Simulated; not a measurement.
# TaCr2: reading a single point

```
CELL_PARAMETERS angstrom
4.81973 0.02220 -0.08178
-2.39064 4.32677 0.03642
-0.13387 -0.00844 8.10607
ATOMIC_POSITIONS crystal
Cr 0.83389 0.66488 0.24529
Cr 0.18229 0.82608 0.74865
Cr 0.33571 0.17516 0.24861
Cr 0.16218 0.33432 0.75436
Cr 0.83212 0.17223 0.25270
Cr 0.66851 0.83878 0.75013
Ta 0.33509 0.67496 0.06045
Ta 0.65514 0.32156 0.55804
Ta 0.32556 0.66371 0.43495
Ta 0.66909 0.32840 0.93180
Cr 0.00565 0.01233 0.00304
Cr 0.99720 0.00010 0.50171
```

Level: PBE, no spin polarisation; 420 eV; 4×4×3 (shifted by 0.5, 0, 0 steps) mesh; fermi-dirac occupations (width 0.1 eV); the program, fixed geometry.

(1) Give the Bader charges.

(2) What do density and ELF say about some of the short contacts?

(3) What does the stress say?

(4) Is it stable against the elements?

(5) Metal or insulator?

Origin: a strained cell with displaced atoms, so it need not be a known compound. Caveats: no spin polarisation, so a magnetic state may lie lower; the k mesh is coarse if the cell is a metal.

Answers

(1) Bader charges in e: Ta +0.57, Cr -0.31 to -0.27. In the mean Ta gives up most and Cr takes most.

(2) Cr–Cr at 2.31 Å: least valence density 0.49 e/Å³ and ELF 0.26 there. Ta–Cr at 2.78 Å: least valence density 0.30 e/Å³ and ELF 0.30 there. Ta–Ta at 2.97 Å: least valence density 0.26 e/Å³ and ELF 0.28 there. These are pseudo-fields; inside the PAW spheres they differ from the all-electron ones.

(3) The pressure is -2.9 GPa (compression positive), so with the atoms held at these fractions the cell would first shrink; the forces are large, so a full relaxation may end otherwise. The principal stresses -5.9, -4.3, 1.6 GPa differ, so its shape would change too.

(4) -0.08 eV an atom against the elements' usual phases (free molecules for gases, crystals otherwise, with no correction for O₂ or N₂), so it is bound against them; other compounds may still compete. Relaxing would lower it.

(5) It is a metal, with about 11 states/eV a cell as the mean within 0.25 eV of the Fermi level, mostly Cr d (73 %) and Ta d (20 %).

Timing: the run behind this (12 atoms in its input) took 4.2 min (wall time) on 2 threads (processor not recorded). The program was a development build.
